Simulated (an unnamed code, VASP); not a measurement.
# Si26HC27 (V_Si-H): VASP beside the unnamed code, part 2 of 2

Wanted: the spread between two codes on one cell, functional and k mesh. Of the first pair: The structure shown is the start of the unnamed-code relaxation below; VASP solves that cell, so the two are compared at the walk's first step.

VASP 6.6.1 and the unnamed code.

So far. Step 3 (VASP: single point, r2SCAN, start cell, pair 1): The run ends at a pressure of 0.21 GPa, with forces up to 2.7 eV/Å.

**6. VASP: single point, r2SCAN, relaxed atoms in a fixed cell, pair 2**

Level of this step: r2SCAN, spin-polarised from a ferrimagnetic start; plane waves and PAW (Si, C, H) (VASP).

The same cell, functional and mesh now go to VASP, with its own data sets.

Input file INCAR:

```
SYSTEM = Si26HC27
PREC = Accurate
ENCUT = 580
EDIFF = 1E-06
NELM = 200
ISMEAR = 0
SIGMA = 0.01
LREAL = Auto
ALGO = Normal
METAGGA = R2SCAN
LASPH = .TRUE.
NBANDS = 144
ISPIN = 2
MAGMOM = -0 -0 -0 -0 -0 -0 -0 -0 0 -0 0 -0 -0 -0 0 -0 0 -0 -0 -0 -0 0 0 -0 0 0 0 0 0 0 0 0 0 0 0.4 -0.03 0 0.03 0 -0 0.01 0 -0.35 0.39 0 -0 0.03 -0 -0 0 0 -0 0.06 0
LORBIT = 11
LWAVE = .FALSE.
LCHARG = .FALSE.
ISIF = 2
ISYM = 0
NUPDOWN = 1
GGA_COMPAT = .FALSE.
LMIXTAU = .TRUE.
KPAR = 4
```

Input file POSCAR:

```
Si26HC27
1.0
    0.0000000000      6.5348887200      6.5348887200
    6.5348887200      0.0000000000      6.5348887200
    6.5348887200      6.5348887200      0.0000000000
Si C H
26 27 1
Direct
    0.9998482598      0.9989580268      0.0004901440
    0.9997686722      0.9990250939      0.3340651821
    0.9999227469      0.0010973742      0.6661905288
    0.9997973004      0.3324561213      0.0005874818
    0.9996491868      0.3325903418      0.3339879355
    0.9996746258      0.3325323370      0.6672948486
    0.0012005023      0.6641572435      0.0020362842
    0.9997947561      0.6654801986      0.3340760636
    0.0001666376      0.6645602319      0.6663939678
    0.3331365143      0.9991006683      0.0005131552
    0.3318374104      0.0015806463      0.3339190112
    0.3319978501      0.0011063358      0.6662317970
    0.3329918758      0.3320442626      0.0011110889
    0.3329342694      0.3325790196      0.3340077487
    0.3328728869      0.3321446855      0.6674396366
    0.3317235113      0.6641177560      0.0020492835
    0.3314790312      0.6641541255      0.3353724447
    0.6664143788      0.9990879504      0.0005191035
    0.6663215529      0.9990296334      0.3340535005
    0.6663623088      0.9988692173      0.6676022124
    0.6663275962      0.3324486361      0.0005908790
    0.6662640764      0.3324997117      0.3341556948
    0.6667366081      0.3321667150      0.6674102679
    0.6666292487      0.6654075212      0.0005310106
    0.6681643566      0.6642056889      0.3352867970
    0.6680745865      0.6645888075      0.6664248728
    0.0831103869      0.0822671839      0.0840464236
    0.0827988039      0.0831159282      0.4170379157
    0.0828824486      0.0829979037      0.7505094532
    0.0833748677      0.4152454592      0.0843271852
    0.0830403082      0.4157781301      0.4173653619
    0.0832824884      0.4154050560      0.7505851723
    0.0829090857      0.7488555227      0.0845350417
    0.0827580077      0.7489276302      0.4172572178
    0.0565782108      0.7583593031      0.7590909027
    0.4164354764      0.0831557100      0.0831802832
    0.4162823574      0.0830987915      0.4170647191
    0.4163088448      0.0832150860      0.7506443415
    0.4162750277      0.4152441579      0.0843409757
    0.4162217620      0.4153579149      0.4177358733
    0.4192987037      0.4067585383      0.7538518206
    0.4164958989      0.7489214276      0.0839282044
    0.4249663463      0.7586425521      0.3906350022
    0.4252287804      0.7584294730      0.7591789284
    0.7497993858      0.0822634894      0.0840413040
    0.7497266891      0.0823082972      0.4174784193
    0.7491038338      0.0831930040      0.7506333490
    0.7497577846      0.4155689891      0.0841403260
    0.7499302177      0.4153694608      0.4177271621
    0.7499614714      0.4154376591      0.7505773087
    0.7498829781      0.7489154068      0.0839165011
    0.7502691609      0.7489290380      0.4172760259
    0.7499313396      0.7487702183      0.7506689656
    0.3708565686      0.5520739472      0.7055100062
```

Input file KPOINTS:

```
Points of the shifted mesh
8
Reciprocal
 0.2500000000  0.2500000000  0.2500000000 1
 0.2500000000  0.2500000000  0.7500000000 1
 0.2500000000  0.7500000000  0.2500000000 1
 0.2500000000  0.7500000000  0.7500000000 1
 0.7500000000  0.2500000000  0.2500000000 1
 0.7500000000  0.2500000000  0.7500000000 1
 0.7500000000  0.7500000000  0.2500000000 1
 0.7500000000  0.7500000000  0.7500000000 1
```

Potentials, in the order of the species: Si, C and H (PBE family, release 64).

On the command line:

```console
mpirun -np 8 vasp_std
```

What it wrote:

```text
[banner, memory and clock lines left out]
running    8 mpi-ranks, on    1 nodes
[...]
[... a notice as in an earlier step ...]

 [... a notice as in an earlier step ...]

 LDA part: xc-table for (None), standard interpolation
 POSCAR, INCAR and KPOINTS ok, starting setup
[...]
entering main loop
       N       E                     dE             d eps       ncg     rms          rms(c)
DAV:   1     0.603946065186E+03    0.60395E+03   -0.10721E+05  4608   0.150E+03
DAV:   2    -0.508960077825E+03   -0.11129E+04   -0.10550E+04  5648   0.255E+02
DAV:   3    -0.587308982036E+03   -0.78349E+02   -0.77415E+02  5520   0.632E+01
DAV:   4    -0.589139473891E+03   -0.18305E+01   -0.18222E+01  5616   0.105E+01
[...]
DAV:  20    -0.510914101130E+03   -0.27539E-05   -0.10606E-06  2816   0.333E-03    0.258E-03
DAV:  21    -0.510914102350E+03   -0.12206E-05   -0.27468E-07  2688   0.169E-03    0.796E-04
DAV:  22    -0.510914102270E+03    0.80312E-07   -0.75286E-08  2688   0.832E-04
   1 F= -.51091410E+03 E0= -.51091410E+03  d E =-.211162E-16  mag=     1.0000
```

OUTCAR, selected parts (step 6):

```text
  FREE ENERGIE OF THE ION-ELECTRON SYSTEM (eV)
  ---------------------------------------------------
  free  energy   TOTEN  =      -510.9141022699 eV

  energy  without entropy=     -510.9141022699  energy(sigma->0) =     -510.91410227

 magnetization (x)
# of ion       s       p       d       tot
------------------------------------------
    1       -0.000  -0.000   0.000  -0.001
    2       -0.000  -0.000   0.000  -0.000
    3       -0.004  -0.009   0.000  -0.013
    4       -0.000  -0.000   0.000  -0.000
    5       -0.000  -0.000   0.000  -0.000
    6       -0.000  -0.000   0.000  -0.001
    7       -0.004  -0.012   0.000  -0.017
    8       -0.000  -0.000   0.000  -0.000
    9       -0.003  -0.007   0.000  -0.009
   10       -0.000  -0.000   0.000  -0.000
   11        0.003   0.008   0.000   0.012
   12       -0.003  -0.009   0.000  -0.012
   13       -0.001  -0.005   0.000  -0.006
[...]
--------------------------------------------------
tot          0.042   0.462   0.000   0.504
```

The run ends at a pressure of 1.07 GPa, with forces up to 0.067 eV/Å.

**7. Side by side**

What differs besides the data sets and the points named for the pairs above, as far as they apply: site moments are counted in spheres of each program's own size. Total energies have different zeros and are not compared.

The two programs side by side:

```csv
quantity,unnamed code,VASP,difference
"total moment, fixed by the input (μB)",1.00,1.00,0.00
moment on C35 (μB),0.40,0.38,+0.02
moment on C44 (μB),0.39,0.37,+0.02
moment on C43 (μB),-0.35,-0.33,-0.02
moment on C53 (μB),0.06,0.05,+0.01
```

The largest component of a force difference here is 41 meV/Å.

**8. Outcome**

| Quantity | Value |
| --- | --- |
| r.m.s. force difference (single point, r2SCAN, start cell, pair 1) | 1.1 % of the r.m.s. force |
| difference in moment on C35 (single point, r2SCAN, relaxed atoms in a fixed cell, pair 2) | 0.022 μB |
| r.m.s. force difference (single point, r2SCAN, relaxed atoms in a fixed cell, pair 2) | 8 meV/Å |

The r.m.s. force difference is 8 meV/Å (single point, r2SCAN, relaxed atoms in a fixed cell, pair 2), within the 12 meV/Å picked in this series as the mark of a large difference. How closely two codes agree says nothing of how well the functional describes the real material.

[Lines on the potential files, build, host, timing and source positions are cut from VASP's logs without a mark.]

[Logs are printed without paths, hosts, clocks, repeated set-up lines and the standing remarks that a program may print on its own settings, such as how far it seeks lower states.]

[Hosts, paths, dates, database ids (printed as entryN), source tags and the programs' standing remarks are cut or masked in the printed files.]

[VASP runs that did not converge can be left out without a line of their own.]
